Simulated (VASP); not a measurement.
# CO2 (P4_2/mnm) in VASP: notebook, part 2 of 2

VASP 6.6.1. The steps go on from the part before.

## Step 3: Dielectric tensor, PBE

Input file INCAR:

```
SYSTEM = CO2
PREC = Accurate
ENCUT = 520
EDIFF = 1E-8
ISMEAR = 0
SIGMA = 0.01
LREAL = .False.
LASPH = .True.
NELM = 100
ALGO = Fast
ISIF = 2
LWAVE = .False.
LCHARG = .False.
GGA = PE
LEPSILON = .True.
```

Input file KPOINTS:

```
regular mesh
0
Gamma
  5 5 5
  0 0 0
```

Input file POSCAR:

```
CO2
1.0
    3.5161000000      0.0000000000      0.0000000000
    0.0000000000      3.5161000000      0.0000000000
    0.0000000000      0.0000000000      4.1043000000
C O
2 4
Direct
    0.0000000000      0.0000000000      0.0000000000
    0.5000000000      0.5000000000      0.5000000000
    0.2329106708      0.2329106708      0.0000000000
    0.2670893292      0.7329106708      0.5000000000
    0.7670893292      0.7670893292      0.0000000000
    0.7329106708      0.2670893292      0.5000000000
```

Potentials or basis: VASP PAW PBE potentials, release 64 (C, O).

Command:

```sh
> cat potpaw_PBE.64/C/POTCAR potpaw_PBE.64/O/POTCAR > POTCAR
> mpirun -np 1 vasp_std > vasp.out
```

OUTCAR:

```text
SYSTEM = CO2
   PREC = Accurate
   ENCUT = 520
   EDIFF = 1E-8
   ISMEAR = 0
   LREAL = .False.
   LASPH = .True.
   NELM = 100
   ISIF = 2
   GGA = PE
   LEPSILON = .True.

 ion  position               nearest neighbor table
   1  0.000  0.000  0.000-   3 1.16   5 1.16
   2  0.500  0.500  0.500-   4 1.16   6 1.16
   3  0.233  0.233  0.000-   1 1.16
   4  0.267  0.733  0.500-   2 1.16
   5  0.767  0.767  0.000-   1 1.16
   6  0.733  0.267  0.500-   2 1.16

  LATTYP: Found a simple tetragonal cell.
 ALAT       =     3.5161000000
 C/A-ratio  =     1.1672876198

  Lattice vectors:

 A1 = (   3.5161000000,   0.0000000000,   0.0000000000)
 A2 = (   0.0000000000,   3.5161000000,   0.0000000000)
 A3 = (   0.0000000000,   0.0000000000,   4.1043000000)

Analysis of symmetry for initial positions (statically):
=====================================================================
 Subroutine PRICEL returns:
 Original cell was already a primitive cell.

 Routine SETGRP: Setting up the symmetry group for a
 simple tetragonal supercell.

[... 652 lines left out ...]

 PIEZOELECTRIC TENSOR FIELD DIRECTION 3  (e Angst)
 -----------------------------------------------------------------------------
     0.00068  0.00000  0.00000           (  0.00000  0.00000  0.00000)
     0.00000  0.00068  0.00000           (  0.00000  0.00000  0.00000)
     0.00000  0.00000 -0.00087           (  0.00000  0.00000 -0.00001)

 PIEZOELECTRIC TENSOR FIELD DIRECTION 3  (C/m^2)
 -----------------------------------------------------------------------------
     0.00021  0.00000  0.00000
     0.00000  0.00021  0.00000
     0.00000  0.00000 -0.00028

 MACROSCOPIC STATIC DIELECTRIC TENSOR (including local field effects in DFT)
 ------------------------------------------------------
           3.109524     0.000000     0.000000
          -0.000000     3.109524     0.000000
           0.000000     0.000000     2.467106
 ------------------------------------------------------

 PIEZOELECTRIC TENSOR (including local field effects)  for field in x, y, z        (e  Angst)
          XX          YY          ZZ          XY          YZ          ZX
  --------------------------------------------------------------------------------
  x     0.00000     0.00000     0.00000     0.00000     0.00000     0.00000
  y     0.00000     0.00000     0.00000     0.00000     0.00000     0.00000
  z     0.00000     0.00000     0.00000     0.00000     0.00000     0.00000

 PIEZOELECTRIC TENSOR (including local field effects)  for field in x, y, z        (C/m^2)
          XX          YY          ZZ          XY          YZ          ZX
  --------------------------------------------------------------------------------
  x     0.00000     0.00000     0.00000     0.00000     0.00000     0.00000
  y     0.00000     0.00000     0.00000     0.00000     0.00000     0.00000
  z     0.00000     0.00000     0.00000     0.00000     0.00000     0.00000

 BORN EFFECTIVE CHARGES (including local field effects) (in |e|, cummulative output)
 ---------------------------------------------------------------------------------
 ion    1
    1     2.33913     1.11818     0.00000
    2     1.11818     2.33913     0.00000
    3     0.00000     0.00000     1.20714
 ion    2
    1     2.33913    -1.11818     0.00000
    2    -1.11818     2.33913     0.00000
    3     0.00000     0.00000     1.20714
 ion    3
    1    -1.16956    -0.68661     0.00000
    2    -0.68661    -1.16956     0.00000
    3     0.00000     0.00000    -0.60357
 ion    4
    1    -1.16956     0.68661     0.00000
    2     0.68661    -1.16956     0.00000
    3     0.00000     0.00000    -0.60357
 ion    5
    1    -1.16956    -0.68661     0.00000
    2    -0.68661    -1.16956     0.00000
    3     0.00000     0.00000    -0.60357
 ion    6
    1    -1.16956     0.68661     0.00000
    2     0.68661    -1.16956     0.00000
    3     0.00000     0.00000    -0.60357
```

It took 2.2 min on 1 thread of AMD EPYC 7R13 (Zen 3), shared host; peak memory 0.19 GiB.

Results:

```
Band gap on the k mesh                  : 5.69 eV, indirect (least direct gap 6.64 eV)
Electronic dielectric tensor (diagonal) : 3.11, 3.11, 2.47
Born charges (mean of the diagonal)     : C +1.96; O -0.98 e
```

Electronic dielectric tensor:
```
3.11 0.00 0.00
0.00 3.11 0.00
0.00 0.00 2.47
```

Born effective charge tensors (e):
atom 1, C
```
2.34 1.12 0.00
1.12 2.34 0.00
0.00 0.00 1.21
```
atom 2, C
```
 2.34 -1.12  0.00
-1.12  2.34  0.00
 0.00  0.00  1.21
```
atom 3, O
```
-1.17 -0.69  0.00
-0.69 -1.17  0.00
 0.00  0.00 -0.60
```
atom 4, O
```
-1.17  0.69  0.00
 0.69 -1.17  0.00
 0.00  0.00 -0.60
```
atom 5, O
```
-1.17 -0.69  0.00
-0.69 -1.17  0.00
 0.00  0.00 -0.60
```
atom 6, O
```
-1.17  0.69  0.00
 0.69 -1.17  0.00
 0.00  0.00 -0.60
```

Caveat: the standard files for N, O and F lose accuracy on very short bonds; an odd mesh through Γ misses points on the zone boundary, where band edges often lie.

## Step 4: Electric field gradients, PBE

Input file INCAR:

```
  PREC = Accurate
  ENCUT = 520
  EDIFF = 1E-8
  ISMEAR = -1
  SIGMA = 0.02
  LREAL = F
  LASPH = T
  NELM = 100
  ALGO = Normal
  ISIF = 2
  LWAVE = F
  LCHARG = F
  GGA = PE
  LEFG = T
  ISYM = 0
  NBANDS = 25
```

Input file KPOINTS:

```
Automatic mesh
0
Gamma
  5 5 5
```

POSCAR is that of step 3.

Potentials or basis: VASP PAW PBE potentials, release 64 (C, O).

Command:

```sh
> cat potpaw_PBE.64/C/POTCAR potpaw_PBE.64/O/POTCAR > POTCAR
> mpirun -np 1 vasp_std > vasp.out
```

OUTCAR:

```text
PREC = Accurate
   ENCUT = 520
   EDIFF = 1E-8
   ISMEAR = -1
   LREAL = F
   LASPH = T
   NELM = 100
   ISIF = 2
   GGA = PE
   ISYM = 0

 ion  position               nearest neighbor table
   1  0.000  0.000  0.000-   3 1.16   5 1.16
   2  0.500  0.500  0.500-   4 1.16   6 1.16
   3  0.233  0.233  0.000-   1 1.16
   4  0.267  0.733  0.500-   2 1.16
   5  0.767  0.767  0.000-   1 1.16
   6  0.733  0.267  0.500-   2 1.16

IMPORTANT INFORMATION: All symmetrisations will be switched off!
NOSYMM: (Re-)initialisation of all symmetry stuff for point group C_1.

----------------------------------------------------------------------------------------

                                     Primitive cell

  volume of cell :      50.7413

  direct lattice vectors                    reciprocal lattice vectors
     3.516100000  0.000000000  0.000000000     0.284406018  0.000000000  0.000000000
     0.000000000  3.516100000  0.000000000     0.000000000  0.284406018  0.000000000
     0.000000000  0.000000000  4.104300000     0.000000000  0.000000000  0.243646907

  length of vectors
     3.516100000  3.516100000  4.104300000     0.284406018  0.284406018  0.243646907

  position of ions in fractional coordinates (direct lattice)
     0.000000000  0.000000000  0.000000000
     0.500000000  0.500000000  0.500000000
     0.232910671  0.232910671  0.000000000
     0.267089329  0.732910671  0.500000000
     0.767089329  0.767089329  0.000000000
     0.732910671  0.267089329  0.500000000

  ion indices of the primitive-cell ions
   primitive index   ion index
[... 813 lines left out ...]
  -------------------------------------------------------------------------------------
  Total       10.7242909     10.7242909      8.6494487     -0.0000021      0.0000000     -0.0000000
  in kB      338.6239223    338.6239210    273.1099195     -0.0000675      0.0000001     -0.0000015
  external PRESSURE =     316.7859209 kB  Pullay stress =       0.0000000 kB

 VOLUME and BASIS-vectors are now :
 -----------------------------------------------------------------------------
  energy-cutoff  :      520.00
  volume of cell :       50.74
      direct lattice vectors                 reciprocal lattice vectors
     3.516100000  0.000000000  0.000000000     0.284406018  0.000000000  0.000000000
     0.000000000  3.516100000  0.000000000     0.000000000  0.284406018  0.000000000
     0.000000000  0.000000000  4.104300000     0.000000000  0.000000000  0.243646907

 POSITION                                       TOTAL-FORCE (eV/Angst)
 -----------------------------------------------------------------------------------
      0.00000      0.00000      0.00000        -0.000001      0.000001      0.000000
      1.75805      1.75805      2.05215        -0.000002      0.000003      0.000000
      0.81894      0.81894      0.00000         0.486220      0.486222      0.000000
      0.93911      2.57699      2.05215        -0.486218      0.486218     -0.000000
      2.69716      2.69716      0.00000        -0.486223     -0.486221     -0.000000
      2.57699      0.93911      2.05215         0.486224     -0.486224     -0.000000
 -----------------------------------------------------------------------------------
    total drift:                                0.000006     -0.000007     -0.000000

  FREE ENERGIE OF THE ION-ELECTRON SYSTEM (eV)
  ---------------------------------------------------
  free  energy   TOTEN  =       -43.9078654938 eV

  energy  without entropy=      -43.9078654938  energy(sigma->0) =      -43.90786549

 Electric field gradients (V/A^2)
---------------------------------------------------------------------
 ion       V_xx      V_yy      V_zz      V_xy      V_xz      V_yz
---------------------------------------------------------------------
   1     -14.218   -14.218    28.437   -36.590     0.000    -0.000
   2     -14.218   -14.218    28.437    36.590     0.000     0.000
   3      15.164    15.164   -30.328    54.750     0.000    -0.000
   4      15.164    15.164   -30.328   -54.750     0.000     0.000
   5      15.164    15.164   -30.328    54.750     0.000    -0.000
   6      15.164    15.164   -30.328   -54.750    -0.000     0.000
---------------------------------------------------------------------

 Electric field gradients after diagonalization (V/A^2)
 (convention: |V_zz| > |V_xx| > |V_yy|)
----------------------------------------------------------------------
 ion       V_xx      V_yy      V_zz     asymmetry (V_yy - V_xx)/ V_zz
----------------------------------------------------------------------
   1      28.437    22.372   -50.809       0.119
   2      28.437    22.372   -50.809       0.119
   3     -39.586   -30.328    69.914       0.132
   4     -39.586   -30.328    69.914       0.132
   5     -39.586   -30.328    69.914       0.132
   6     -39.586   -30.328    69.914       0.132
----------------------------------------------------------------------

           NMR quadrupolar parameters

 Cq : quadrupolar parameter    Cq=e*Q*V_zz/h
 eta: asymmetry parameters     (V_yy - V_xx)/ V_zz
 Q  : nuclear electric quadrupole moment in mb (millibarn)
----------------------------------------------------------------------
 ion       Cq(MHz)       eta       Q (mb)
----------------------------------------------------------------------
   1      -0.123       0.119       1.000
   2      -0.123       0.119       1.000
   3       0.169       0.132       1.000
   4       0.169       0.132       1.000
   5       0.169       0.132       1.000
   6       0.169       0.132       1.000
----------------------------------------------------------------------
```

OSZICAR:

```text
N       E                     dE             d eps       ncg     rms          rms(c)
DAV:   1     0.146765635572E+03    0.14677E+03   -0.18493E+04  3150   0.126E+03
DAV:   2    -0.399773780875E+02   -0.18674E+03   -0.17455E+03  4112   0.288E+02
DAV:   3    -0.470940712621E+02   -0.71167E+01   -0.70768E+01  3675   0.558E+01
DAV:   4    -0.471373253098E+02   -0.43254E-01   -0.43242E-01  4032   0.505E+00
DAV:   5    -0.471377333536E+02   -0.40804E-03   -0.40802E-03  3937   0.481E-01    0.140E+01
DAV:   6    -0.441659391898E+02    0.29718E+01   -0.68204E+00  3886   0.198E+01    0.624E+00
DAV:   7    -0.439607296256E+02    0.20521E+00   -0.44320E-01  3630   0.478E+00    0.341E+00
DAV:   8    -0.439119750927E+02    0.48755E-01   -0.25525E-01  3721   0.337E+00    0.826E-01
DAV:   9    -0.439075494993E+02    0.44256E-02   -0.16853E-02  3650   0.997E-01    0.337E-01
DAV:  10    -0.439077813279E+02   -0.23183E-03   -0.31896E-03  3717   0.388E-01    0.498E-02
DAV:  11    -0.439078514880E+02   -0.70160E-04   -0.75978E-05  3724   0.715E-02    0.177E-02
DAV:  12    -0.439078650342E+02   -0.13546E-04   -0.15299E-05  3902   0.300E-02    0.297E-03
DAV:  13    -0.439078654940E+02   -0.45978E-06   -0.36255E-07  3855   0.409E-03    0.138E-03
DAV:  14    -0.439078655242E+02   -0.30185E-07   -0.94833E-08  3919   0.237E-03    0.222E-04
DAV:  15    -0.439078655127E+02    0.11451E-07   -0.96657E-09  2573   0.707E-04    0.158E-04
DAV:  16    -0.439078654954E+02    0.17285E-07   -0.11985E-09  2154   0.300E-04    0.677E-05
DAV:  17    -0.439078654938E+02    0.15821E-08   -0.18573E-10  1726   0.117E-04
   1 F= -.43907865E+02 E0= -.43907865E+02  d E =-.156603E-10
```

stdout:

```text
POSCAR found type information on POSCAR C O
 POSCAR found :  2 types and       6 ions
 scaLAPACK will be used
 LDA part: xc-table for (Slater+PW92), standard interpolation
 POSCAR, INCAR and KPOINTS ok, starting setup
 FFT: planning ... GRIDC
 FFT: planning ... GRID_SOFT
 FFT: planning ... GRID
 WAVECAR not read
 entering main loop
ion   1

ion   2

ion   3

     0.0000293   -34.5275239     0.0000004    15.1359123    -0.0000001     0.0000001
     0.0000403   -34.5275165     0.0000004    15.1359089    -0.0000001     0.0000001
     0.0000555   -34.5275039     0.0000004    15.1359031    -0.0000001     0.0000001
     0.0000765   -34.5274826     0.0000004    15.1358932    -0.0000001     0.0000001
[... 19 lines left out ...]
ion   6

     0.0000293    34.5275215    -0.0000003    15.1359113     0.0000001     0.0000003
     0.0000403    34.5275140    -0.0000003    15.1359079     0.0000001     0.0000003
     0.0000555    34.5275014    -0.0000003    15.1359021     0.0000001     0.0000003
     0.0000765    34.5274802    -0.0000003    15.1358922     0.0000001     0.0000003
```

It took 56 s on 1 thread of AMD EPYC 7R13 (Zen 3), shared host; peak memory 0.16 GiB.

What came out:

- Free energy: -43.9079 eV
- Pressure: 31.7 GPa
- Largest force: 0.688 eV/Å
- Band gap on the k mesh: 5.69 eV, indirect (least direct gap 6.64 eV)

Forces on the atoms (eV/Å):
```
C    0.000  0.000  0.000
C    0.000  0.000  0.000
O    0.486  0.486  0.000
O   -0.486  0.486  0.000
O   -0.486 -0.486  0.000
O    0.486 -0.486  0.000
```

Electric field gradients, principal values (V/Å²):
```
atom      Vxx      Vyy      Vzz
 1 C   22.372   28.437  -50.809
 2 C   22.372   28.437  -50.809
 3 O  -30.328  -39.586   69.914
 4 O  -30.328  -39.586   69.914
 5 O  -30.328  -39.586   69.914
 6 O  -30.328  -39.586   69.914
```

Caveat: the pressure on the cell as given is tens of GPa; the standard files for N, O and F lose accuracy on very short bonds; an odd mesh through Γ misses points on the zone boundary, where band edges often lie.

## Step 5: Summary

```csv
task,k mesh,smearing,gap on the mesh (eV),pressure (GPa),largest force (eV/Å)
electric field gradients,4 × 4 × 4,gaussian 0.01 eV,5.53,31.6,0.68
dielectric tensor,5 × 5 × 5,gaussian 0.01 eV,5.69,-,-
electric field gradients,5 × 5 × 5,fermi-dirac 0.02 eV,5.69,31.7,0.69
```

Alike in all rows: level PBE; potentials or basis VASP PAW PBE potentials, release 64 (C, O); no spin polarisation; cell as given; cutoff (eV) 520.

On the cell as given the gap runs from 5.53 eV (PBE) to 5.69 eV (PBE); the meshes differ, which moves gaps too.

Caveats: the standard files for N, O and F lose accuracy on very short bonds; the pressure on the cell as given is tens of GPa (some runs); an odd mesh through Γ misses points on the zone boundary, where band edges often lie (some runs).

Total energies depend on the potentials used, so only differences within one code and one set of settings carry meaning.
